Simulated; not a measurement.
**Settings compared: H2S**

Input:

```yaml
crystal:
  lattice:
    - [0.0, 2.898298, 2.898298]
    - [2.898298, 0.0, 2.898298]
    - [2.898298, 2.898298, 0.0]
  atoms:
    - { symbol: H, position: [0.25, 0.25, 0.25] }
    - { symbol: H, position: [0.75, 0.75, 0.75] }
    - { symbol: S, position: [0.0, 0.0, 0.0] }
  symmetry: { tolerance: 0.0003 }
kpoints:
  mp_grid: { grid: [5, 5, 5], shift: [0, 0, 0] }
magnetization:
  spin_polarized: false
scf:
  occupations: { method: cold, width: 0.0129 }
hamiltonian:
  pseudopotentials: { kind: paw }
  xc: pbe
basis:
  ecutwfc: 420
output:
  forces: true
  stress: true
  eigenvalues: true
```

Launch command:

```bash
dft run input.yaml --threads 1 --pin off --max-ram 2560MiB --backend cpu --events-out ev --progress --plain --runs-dir out
```

Origin of the cell: a known structure type with other elements, at an estimated volume, so it need not be a known compound.

Output of this run (shortened):

```
Pseudopotentials: kind: paw
Pseudopotential: H, paw, valence charge 1, recommended cutoff 420 eV (normal), H.paw
Pseudopotential: S, paw, valence charge 6, recommended cutoff 420 eV (normal), S.paw
Functional definition: PBE
  exchange = pbe_x(kappa = kappa, mu = beta*pi^2/3)
  correlation = pbe_c(beta = beta)
Crystal: 3 atoms, lattice volume = 48.692 Å³
Basis set: ecut = 420 eV, 941 PW (Γ), exchange–correlation on 60×60×60 points (8 copies of the dense FFT grid, shifted against one another)
Bands: 8, of which v1, the nominal top of the filled ones, is band 4 counted from 1 (3 counted from 0)
Symmetry: 48 space group operations
Space group: Fm-3m (ITA 225), of the structure as read, at distance tolerance 1.1e-3 Å
k-points: 10 of 125
[… 4 lines left out …]
Initial density: superposition of atomic densities (neutral atoms: chi_scale 0, normalization atom), corrected by the library's trained network
Functional: x = pbe(κ = 0.804, μ = 0.219515), c = pbe(β = 0.066725)
SCF iter   1: F=—  HF=-929.209594 eV  Δρ=9.68e-4  dr2=4.33e-4
SCF iter   2: F=—  HF=-929.211766 eV  S|Δr|=    0.00e0  Δρ=4.63e-4  dr2=1.97e-4  defer=2
SCF iter   3: F=—  HF=-929.211757 eV  S|Δr|=    0.00e0  Δρ=2.44e-4  dr2=2.01e-5  defer=2
SCF iter   4: F=—  HF=-929.211777 eV  S|Δr|=    0.00e0  Δρ=4.71e-5  dr2=1.62e-6  defer=2
SCF iter   5: F=-929.211778 eV  HF=-929.211778 eV  S|Δr|=    0.00e0  Δρ=8.84e-6  dr2=4.58e-8
SCF 1 converged in 5 iterations: F = -929.211778 eV  dr2 = 4.58e-8
SCF converged after 5 iterations
Stability not checked: this state was not tested for a lower state beside it, because cold or Methfessel-Paxton smearing, or corrected tetrahedra, fill the levels in a way that the test cannot read (fill_not_monotonic; […]
Free energy (F): -929.211778 eV
Harris-Foulkes:  -929.211778 eV  (|F-HF|=5.81e-9)
Internal energy: -929.211271 eV  (E = F + TS)
E sigma→0 (E₀):  -929.211609 eV
Entropy (-TS):   -0.000507 eV (-0.169 meV/atom)
Fermi energy:    -0.718033 eV
--- Per-component energies (eV) ---
  E_band       = -37.497977
  E_kinetic    = 117.545480
  E_local      = -173.367016  (includes V_loc(G=0)·N_el)
  E_nonlocal   = 30.770911
  E_hartree    = 46.745405
  E_xc         = -107.351434
  E_vxc        = -100.503727  (∫ρ·V_xc dr)
  E_paw        = -600.539829  (= ΣΔE_a)
  E_vpaw       = -5.435200  (= ΣTr[D̂ρ^β])
  E_aug_tail   = -0.001429  (compensation charges beyond the density's cutoff)
  E_ewald      = -243.013360
  E_smearing   = -0.000507  (= −TS)
  Σ components = -929.211778   (vs F -929.211778, Δ=0.00e0)
--- Forces (eV/Å), atoms counted from 1 ---
  atom   1  H      0.000000    -0.000000    -0.000000
  atom   2  H     -0.000000    -0.000000     0.000000
  atom   3  S     -0.000000     0.000000    -0.000000
  max |Σ_I F_I| component: 1.03e-18 eV/Å
--- Stress (GPa, compression-positive) ---
      -15.007760      -0.000000      -0.000000
        0.000000     -15.007760      -0.000000
       -0.000000      -0.000000     -15.007760
  P = ⅓ Tr σ = -15.0078 GPa (-150.078 kbar)
```

The same input was run again with these changes:

1. `basis.ecutrho_ratio` default → 8; `scf.occupations.method` cold → methfessel_paxton; `scf.occupations.width` 0.0129 → 0.01
2. `kpoints.mp_grid.shift` [0, 0, 0] → [0.5, 0.5, 0.5]
3. `scf.lower_state_search` default → full; `scf.initial_density.chi_scale` default → 0.3
4. `magnetization` { spin_polarized: false } → { spin_polarized: true, spin_orbit: true }; `hamiltonian.pseudopotentials` { kind: paw } → { kind: nc }; `scf.max_iter` default → 80; typed moments: none

```csv
run,end,SCF iterations,P (GPa),max force component (eV/Å),gap on mesh (eV),moment (μB),ΔE(σ→0) (meV/atom)
base,converged,5,-15.01,0.000,none,–,0
1,converged,6,-15.01,0.000,none,–,0.05
2,converged,7,-15.14,0.018,none,–,-21.96
3,converged,8,-15.01,0.000,none,–,0.00
4,input refused,0,–,–,–,–,–
```

Energies are compared only where functional, datasets, charge and starting cell are the same.

Caveats of the base run: the k mesh is coarse if the cell is a metal.

Run 2: the k mesh keeps only part of the crystal's symmetry.

The base run took 0.55 s on 1 thread of Arm Neoverse V1 (shared host), peak memory 0.26 GiB, from the program's own first density.
